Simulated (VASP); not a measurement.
**InGaAs2: band structure with PBEsol**

Crystal: InGaAs2.

```
In Ga As
1.0
    -5.88176    5.88176    0.00000
    -5.88521   -0.00345    5.87365
     0.00345    5.88521    5.87365
In Ga As
4 4 8
Direct
  0.99930 0.00070 0.00070
  0.49930 0.00070 0.00070
  0.00003 0.49896 0.00097
  0.50003 0.00097 0.49896
  0.00015 0.00000 0.49969
  0.50015 0.49969 0.00000
  0.99988 0.50012 0.50012
  0.49988 0.50012 0.50012
  0.88477 0.86520 0.38493
  0.36510 0.86520 0.38493
  0.87044 0.37027 0.38884
  0.88031 0.88010 0.85927
  0.37044 0.38884 0.37027
  0.38031 0.85927 0.88010
  0.86510 0.38493 0.86520
  0.38477 0.38493 0.86520
```

The cell was built by a generator and needn't be a form met in nature.

```json
{"Program": "VASP 6.6.1", "Task": "band structure", "Functional": "PBEsol", "Potentials or basis": "VASP PAW PBE potentials, release 64 (In_d, Ga_d, As)", "Cutoff": "520 eV", "k mesh": "6 × 6 × 6", "Occupations": "gaussian, width 0.03 eV", "Spin": "no spin polarisation", "Further INCAR settings": "ALGO = Normal; EDIFF = 1e-06; NBANDS = 86"}
```

| Item | Value |
| --- | --- |
| Pressure | 0.0 GPa |
| Largest force | 0.003 eV/Å |
| Band gap on the k mesh | 0.02 eV, direct |
| Band gap along the path | 0.02 eV, direct |

Forces on the atoms (eV/Å):
```
In   0.000  0.000  0.002
In   0.000  0.000  0.002
In   0.000  0.000  0.003
In   0.000  0.000  0.003
Ga  -0.001 -0.001  0.000
Ga   0.001  0.001  0.000
Ga   0.000  0.000  0.000
Ga   0.000  0.000  0.000
As   0.001  0.000 -0.001
As   0.000  0.001 -0.001
As   0.000  0.000 -0.001
As  -0.001 -0.001 -0.002
As   0.000  0.000 -0.001
As   0.001  0.001 -0.002
As  -0.001  0.000 -0.001
As   0.000 -0.001 -0.001
```

Levels at points of the mesh, in eV from the valence-band top:
```
           k point  band 68  band 69  band 70  band 71  band 72  band 73  band 74  band 75  band 76  band 77
(0.00, 0.00, 0.00)    -0.90    -0.84    -0.25    -0.08     0.00     0.02     0.58     0.78     0.88     1.03
(0.50, 0.00, 0.00)    -1.77    -0.65    -0.65    -0.56    -0.56     1.09     1.09     2.01     2.01     2.17
(0.00, 0.50, 0.00)    -1.64    -0.75    -0.75    -0.47    -0.46     0.83     1.40     1.90     1.92     1.96
(0.50, 0.50, 0.00)    -1.41    -1.30    -1.16    -1.02    -0.86     1.84     1.89     2.32     2.35     2.67
(0.00, 0.50, 0.50)    -1.53    -1.22    -1.13    -1.13    -0.89     1.83     2.02     2.50     2.51     2.51
```

Core levels (eV, on the scale of the bands):
| atom | levels |
| --- | --- |
| 1 In | 1s -27739.4, 2s -4146.0, 2p -3720.0, 3s -779.9, 3p -640.4, 3d -424.1, 4s -111.2, 4p -69.6 |
| 2 In | 1s -27739.4, 2s -4146.0, 2p -3720.0, 3s -779.9, 3p -640.4, 3d -424.1, 4s -111.2, 4p -69.6 |
| 3 In | 1s -27739.5, 2s -4146.0, 2p -3720.0, 3s -779.9, 3p -640.5, 3d -424.2, 4s -111.2, 4p -69.7 |
| 4 In | 1s -27739.5, 2s -4146.0, 2p -3720.0, 3s -779.9, 3p -640.5, 3d -424.2, 4s -111.2, 4p -69.7 |
| 5 Ga | 1s -10220.4, 2s -1253.8, 2p -1090.3, 3s -139.7, 3p -90.4 |
| 6 Ga | 1s -10220.4, 2s -1253.8, 2p -1090.3, 3s -139.7, 3p -90.4 |

Run time: 12 min on 4 MPI ranks on Intel(R) Xeon(R) Platinum 8488C (Sapphire Rapids), with other jobs on the host, peak memory 1.9 GiB a rank.

Caveat: the PAW data sets were made with another functional, which shifts forces and pressure a little; spin-orbit coupling is left out, which moves the levels of the heavy elements. A hybrid or GW would open this gap; PBEsol tends to underestimate it.
